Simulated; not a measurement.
Computed with an electronic-structure code, DFT PBE, scalar-relativistic, plane waves, PAW. Settings: cutoff 420 eV, Γ-centred meshes spaced at most about 0.3 Å⁻¹, and about 0.25 Å⁻¹ or finer for metals (2π included), Gaussian smearing. No spin polarisation.

Temperature and zero-point effects are left out.

Compare these two cells of Sn₂SeS₃, each relaxed at this level.

A.

Space group P-4m2 (No. 115). a = 3.845 Å, b = 3.845 Å, c = 9.027 Å, α = 90.00°, β = 90.00°, γ = 90.00°
```json
{"atom": "Sn", "site": "2g", "symmetry": "2mm.", "x": "0.5000", "y": "0.0000", "z": "0.6907"}
{"atom": "Se", "site": "1b", "symmetry": "-4m2", "x": "0.5000", "y": "0.5000", "z": "0.0000"}
{"atom": "S", "site": "2g", "symmetry": "2mm.", "x": "0.5000", "y": "0.0000", "z": "0.3838"}
{"atom": "S", "site": "1a", "symmetry": "-4m2", "x": "0.0000", "y": "0.0000", "z": "0.0000"}
```

B.

Space group I4/mmm (No. 139). a = 5.776 Å, b = 5.776 Å, c = 9.716 Å, α = 90.00°, β = 90.00°, γ = 90.00°
| atom | site | symmetry | x | y | z |
| --- | --- | --- | --- | --- | --- |
| Sn | 4c | mmm. | 0.0000 | 0.5000 | 0.0000 |
| Se | 2b | 4/mmm | 0.5000 | 0.5000 | 0.0000 |
| S | 4e | 4mm | 0.5000 | 0.5000 | 0.2576 |
| S | 2a | 4/mmm | 0.0000 | 0.0000 | 0.0000 |

Question: Which would you expect to be lower, and how large is the difference?

Answer: A is lower, by 0.35 eV/atom. A has space group P-4m2 (No. 115), 22.2 Å³/atom and no gap on its mesh; B has space group I4/mmm (No. 139), 27.0 Å³/atom and no gap. Counting S or Se atoms around Sn (for each partner element, those within 1.25 times its shortest distance or 1.15 times the sum of covalent radii, where it is the nearest in units of that sum or under 1.3; a plus sign parts groups by distance over the sum of covalent radii), A has Sn 5+2 and B has Sn 4. B holds S–S units of three or more atoms (shortest 2.35 Å); in A the shortest S–S distance is 3.43 Å. In A, Sn has 5 S at 2.77–2.80 Å, 2 S at 3.39 Å and 2 Se at 3.39 Å; Se has 4 S at 2.72 Å; around S on a site of symmetry 2mm lie 5 Sn at 2.77–2.80 Å; 1 more site not described. In B, around Sn lie 2 S at 2.89 Å and 2 Se at 2.89 Å; around Se lie 2 S at 2.50 Å and 4 Sn at 2.89 Å; S on a site of symmetry 4mm has 1 S at 2.35 Å and 1 Se at 2.50 Å; 1 more site not described. Both come from invented guesses. Checks on A: no imaginary mode at Γ (other wave vectors untested).

Weakly bound directions are ill-defined at this level, which has no dispersion term (P-4m2), and this can change margins and order among such cells. The zero gap of P-4m2 may come from the functional, which often closes small gaps. Cells relaxed within their symmetry can be saddle points.
